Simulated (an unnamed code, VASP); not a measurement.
## One calculation of Mg7O, two programs

File INCAR:

```
SYSTEM = Mg7O
PREC     = Accurate       ! precision mode
ENCUT    = 600            ! plane-wave cutoff, eV
EDIFF    = 1E-6           ! SCF threshold, eV
ISMEAR   = 0              ! smearing method
SIGMA    = 0.1            ! smearing width, eV
LREAL    = .False.        ! projectors in reciprocal space
LASPH    = .True.         ! aspherical terms in the spheres
NELM     = 80             ! most SCF steps
ALGO     = Normal         ! electronic algorithm
ISIF     = 3              ! what is computed and relaxed
LWAVE    = .False.        ! write WAVECAR
LCHARG   = .False.        ! write CHGCAR
GGA      = PE             ! functional
IBRION   = 2              ! ionic algorithm
NSW      = 90             ! ionic steps
EDIFFG   = -0.04          ! ionic threshold
```

File KPOINTS:

```
Automatic mesh
0
Gamma
  4 4 4
  0 0 0
```

Contents of POSCAR:

```
Mg7O
1.0
    0.0000000000      3.9315929100      3.9315929100
    3.9315929100      0.0000000000      3.9315929100
    3.9315929100      3.9315929100      0.0000000000
Mg O
7 1
Direct
    0.0000000000      0.0000000000      0.5000000000
    0.5000000000      0.0000000000      0.5000000000
    0.0000000000      0.5000000000      0.5000000000
    0.5000000000      0.5000000000      0.0000000000
    0.0000000000      0.5000000000      0.0000000000
    0.5000000000      0.0000000000      0.0000000000
    0.5000000000      0.5000000000      0.5000000000
    0.0000000000      0.0000000000      0.0000000000
```

Input for the unnamed code:

```yaml
crystal:
  lattice:
    - [0.0, 3.93159291, 3.93159291]
    - [3.93159291, 0.0, 3.93159291]
    - [3.93159291, 3.93159291, 0.0]
  atoms:
    - { symbol: Mg, position: [0.0, 0.0, 0.5] }
    - { symbol: Mg, position: [0.5, 0.0, 0.5] }
    - { symbol: Mg, position: [0.0, 0.5, 0.5] }
    - { symbol: Mg, position: [0.5, 0.5, 0.0] }
    - { symbol: Mg, position: [0.0, 0.5, 0.0] }
    - { symbol: Mg, position: [0.5, 0.0, 0.0] }
    - { symbol: Mg, position: [0.5, 0.5, 0.5] }
    - { symbol: O, position: [0.0, 0.0, 0.0] }
basis:
  ecutwfc: 420
kpoints:
  mp_grid: { grid: [4, 4, 4] }
hamiltonian:
  xc: pbe
scf:
  occupations: { method: gaussian, width: 0.1 }
  lower_state_search: "off"
output:
  forces: true
  stress: true
  eigenvalues: true
relax:
  adjacent_minimum: "off"
  f_tol: 0.04
  max_steps: 70
  cell: { stress_tol: 0.4 }
```

Change from the starting cell: species swapped into the Zn7Mo type (Fm-3m, No. 225).

Alike in both runs: task relaxation of cell and atoms; functional PBE; k mesh 4 × 4 × 4; occupations gaussian, width 0.1 eV; no spin polarisation.

|  | VASP | unnamed code |
| --- | --- | --- |
| version | VASP 6.6.1 | unnamed code |
| potentials or method | VASP PAW PBE potentials, release 64 (Mg, O) | scalar-relativistic, plane waves, PAW |
| plane-wave cutoff (eV) | 600 | 420 |
| valence electrons in the cell | 20 | 76 |

|  | VASP | unnamed code | unnamed code less VASP |
| --- | --- | --- | --- |
| gap on the k mesh at the Fermi level, each at its own relaxed structure (eV) | none | none | - |
| relaxed volume (Å³/atom) | 20.26 | 20.19 | -0.067 |
| relaxed cell length with the largest relative difference (Å) | 6.120 | 6.113 | -0.0067 |
| energy change over the relaxation (meV/atom) | -255 | -257 | -2.6 |

A gap of «none» marks a metal or a gap that the smearing closes. The two sets of potentials don't hold the same shells in valence.

Caveats: the volume moved by over 15 % (VASP).

Cost of the runs:

|  | unnamed code | VASP |
| --- | --- | --- |
| wall time | 35 s | not given |
| run on | 1 thread | 1 core |
| processor | Arm Neoverse N1 | Intel Xeon 6975P-C (Granite Rapids) |
| launch command | `dft run input.yaml --threads 1 --pin off --max-ram 2048MiB --backend cpu --events-out ev --progress --plain --runs-dir out` | `mpirun -np 1 vasp_std > vasp.out` |

Each time is that of a single run on a shared host, so it is rough. The unnamed code's time covers its whole relaxation, of 7 steps. The unnamed code was a development build. These times show the scale of the cost.
